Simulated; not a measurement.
**Notes on NbH2**

```yaml
crystal:
  lattice:
    - [-0.03127, 2.14907, 2.24799]
    - [2.19164, -0.02734, 2.24406]
    - [2.16835, 2.12185, -0.00405]
  atoms:
    - { symbol: Nb, position: [0.01835, 0.01981, 0.97826] }
    - { symbol: H, position: [0.22312, 0.25566, 0.27123] }
    - { symbol: H, position: [0.73664, 0.71329, 0.79391] }
```

The numbers come from plane-wave PAW DFT: r2SCAN, no spin polarisation, 500 eV, 7×7×7 (shifted by 0, 0, 0.5 steps) k points, fermi-dirac occupations (width 0.1 eV). Nothing was relaxed.

Task: Is it stable against the elements?

Result: -0.15 eV an atom against the elements' usual phases (free molecules for gases, crystals otherwise, with no correction for O₂ or N₂), so it is bound against them; other compounds may still compete. Relaxing would lower it.

Task: Which atom feels the largest force, and which way?

Result: The largest is on Nb1: 2.02 eV/Å, components (0.20, 0.59, -1.92). It makes 127° with the line to a nearest neighbour, H3 at 1.78 Å.

Task: What does the stress say?

Result: The pressure is 26.7 GPa (compression positive), so with the atoms held at these fractions the cell would first expand; the forces are large, so a full relaxation may end otherwise. The principal stresses 18.6, 29.8, 31.7 GPa differ, so its shape would change too.

Task: Is there a gap?

Result: It is a metal, with about 0.84 states/eV a cell as the mean within 0.25 eV of the Fermi level, mostly Nb d (97 %).

Origin: a strained cell with displaced atoms, so it need not be a known compound. Caveats: the k mesh is coarse if the cell is a metal; atoms or cell far from equilibrium.

Time and hardware: the run behind this (3 atoms in its input) took 35 s of wall time on 2 threads (processor not recorded). The program was a development build.
